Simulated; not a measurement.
Input and command of a calculation (plane waves; scalar-relativistic PAW potentials unless the input names others):

```yaml
crystal:
  lattice:
    - [4.1524175229, 0.0, 0.0]
    - [0.0, 4.1524175229, 0.0]
    - [0.0, 0.0, 9.1534509082]
  atoms:
    - { symbol: Sr, position: [0.5, 0.0, 0.1471909186] }
    - { symbol: Sr, position: [0.0, 0.5, 0.8528090814] }
    - { symbol: Al, position: [0.5, 0.5, 0.5] }
    - { symbol: Al, position: [0.0, 0.0, 0.5] }
    - { symbol: Ge, position: [0.5, 0.0, 0.6744876238] }
    - { symbol: Ge, position: [0.0, 0.5, 0.3255123762] }
    - { symbol: H, position: [0.5, 0.5, 0.0] }
    - { symbol: H, position: [0.0, 0.0, 0.0] }
basis:
  ecutwfc: 420
kpoints:
  mp_grid: { grid: [1, 1, 1] }
hamiltonian:
  xc: pbe
scf:
  occupations: { method: gaussian, width: 0.1 }
  max_iter: 75
output:
  forces: true
  eigenvalues: true
  stress: true
```

```bash
dft run input.yaml --threads 1 --pin off --max-ram 2560MiB --backend cpu --events-out ev --progress --plain --runs-dir out
```

Abridged log:
```
Pseudopotentials: kind: paw
Pseudopotential: Sr, paw, valence charge 10, recommended cutoff 420 eV (normal)
Pseudopotential: Al, paw, valence charge 3, recommended cutoff 420 eV (normal)
Pseudopotential: Ge, paw, valence charge 14, recommended cutoff 420 eV (normal)
Pseudopotential: H, paw, valence charge 1, recommended cutoff 420 eV (normal)
Functional definition: PBE
Crystal: 8 atoms, lattice volume = 157.829 Å³
Basis set: ecut = 420 eV, 3055 PW (Γ), exchange–correlation on 60×60×128 points (8 copies of the dense FFT grid, shifted against one another)
Bands: 36, of which v1, the nominal top of the filled ones, is band 28 counted from 1 (27 counted from 0)
Symmetry: 16 space group operations
Space group: P4/nmm (ITA 129), of the structure as read, at distance tolerance 5.4e-5 Å
k-points: 1
Initial density: superposition of atomic densities (neutral atoms: chi_scale 0, normalization atom), corrected by the library's trained network
Initial wavefunctions: pseudopotential atomic-orbital guess
Functional: x = pbe(κ = 0.804, μ = 0.21951497), c = pbe(β = 0.06672455)
SCF iter   1: F=—  HF=-16779.736555 eV  |F-HF|=—  |Δ(HF+E_count)|=         —  Δρ=1.76e-2  dr2=1.16e0  ethr=1.77e-3  ⟨swp⟩=8.0  Hψ=185  notcnv=0  defer=1
SCF iter   2: F=—  HF=-16779.608371 eV  |F-HF|=—  |Δ(HF+E_count)|=   1.28e-1  Δρ=1.05e-2  dr2=2.98e-1  ethr=1.77e-3  ⟨swp⟩=2.0  Hψ=45  notcnv=0  defer=2
SCF iter   3: F=—  HF=-16779.587550 eV  |F-HF|=—  |Δ(HF+E_count)|=   2.08e-2  Δρ=5.80e-3  dr2=1.26e-1  ethr=5.33e-4  ⟨swp⟩=1.0  Hψ=34  notcnv=0  defer=2
SCF iter   4: F=—  HF=-16779.586109 eV  |F-HF|=—  |Δ(HF+E_count)|=   1.44e-3  Δρ=3.30e-3  dr2=4.85e-2  ethr=2.26e-4  ⟨swp⟩=1.0  Hψ=34  notcnv=0  defer=2
SCF iter   5: F=—  HF=-16779.581770 eV  |F-HF|=—  |Δ(HF+E_count)|=   4.34e-3  Δρ=1.47e-3  dr2=9.95e-3  ethr=8.66e-5  ⟨swp⟩=2.0  Hψ=61  notcnv=0  defer=2
SCF iter   6: F=—  HF=-16779.581058 eV  |F-HF|=—  |Δ(HF+E_count)|=   7.13e-4  Δρ=8.42e-4  dr2=2.59e-3  ethr=1.78e-5  ⟨swp⟩=2.0  Hψ=72  notcnv=0  defer=2
SCF iter   7: F=—  HF=-16779.581425 eV  |F-HF|=—  |Δ(HF+E_count)|=   3.68e-4  Δρ=2.43e-4  dr2=1.74e-4  ethr=4.62e-6  ⟨swp⟩=2.0  Hψ=52  notcnv=0  defer=2
SCF iter   8: F=—  HF=-16779.581456 eV  |F-HF|=—  |Δ(HF+E_count)|=   3.05e-5  Δρ=9.61e-5  dr2=3.59e-5  ethr=3.10e-7  ⟨swp⟩=2.0  Hψ=52  notcnv=0  defer=2
SCF iter   9: F=—  HF=-16779.581599 eV  |F-HF|=—  |Δ(HF+E_count)|=   1.43e-4  Δρ=3.36e-5  dr2=3.79e-6  ethr=6.41e-8  ⟨swp⟩=2.0  Hψ=46  notcnv=0  defer=2
SCF iter  10: F=—  HF=-16779.581599 eV  |F-HF|=—  |Δ(HF+E_count)|=   5.04e-7  Δρ=1.43e-5  dr2=7.38e-7  ethr=6.77e-9  ⟨swp⟩=2.0  Hψ=46  notcnv=0  defer=2
SCF iter  11: F=-16779.581599 eV  HF=-16779.581599 eV  |F-HF|=2.73e-9  |Δ(HF+E_count)|=   3.20e-8  Δρ=2.52e-6  dr2=1.70e-8  ethr=1.79e-10  ⟨swp⟩=10.0  Hψ=239  notcnv=0
SCF 1 converged in 11 iterations: F = -16779.581599 eV  dr2 = 1.70e-8
SCF converged after 11 iterations
Free energy (F): -16779.581599 eV
Harris-Foulkes:  -16779.581599 eV  (|F-HF|=2.73e-9)
Internal energy: -16779.435108 eV  (E = F + TS)
E sigma→0 (E₀):  -16779.508354 eV
Entropy (-TS):   -0.146492 eV (-18.311 meV/atom)
Fermi energy:    7.616729 eV
--- Forces (eV/Å), atoms counted from 1 ---
  atom   1  Sr     0.00000000     0.00000000    -0.98721834
  atom   2  Sr     0.00000000     0.00000000     0.98721834
  atom   3  Al     0.00000000     0.00000000     0.00000000
  atom   4  Al     0.00000000     0.00000000     0.00000000
  atom   5  Ge     0.00000000     0.00000000    -0.37024914
  atom   6  Ge     0.00000000     0.00000000     0.37024914
  atom   7  H      0.00000000     0.00000000     0.00000000
  atom   8  H      0.00000000     0.00000000     0.00000000
--- Stress (GPa, compression-positive) ---
       15.385768       0.000000       0.000000
        0.000000      15.385768       0.000000
        0.000000       0.000000       0.311366
  P = ⅓ Tr σ = 10.3610 GPa (103.610 kbar)
```

**Question.** What is wrong with this input?

**Answer.** The fault is one k-point for a small cell (kpoints.mp_grid.grid: [10, 10, 4] → [1, 1, 1], the first being the value of the sound run). Setting it back cures it. The run converged all the same, with an energy at zero smearing 1.2 eV/atom above the reference's, pressure 10.36 GPa, largest force 0.987 eV/Å, no gap on the mesh, so convergence alone doesn't show that an input is right. A reference run on usual settings, whose relaxation ended at this geometry, converged, and the end of its own relaxation has pressure 0.03 GPa, largest force 0.007 eV/Å, no gap on the mesh.

It took 1.1 s on 1 thread of Arm Neoverse V2, with other jobs on the host, peak memory 0.31 GiB.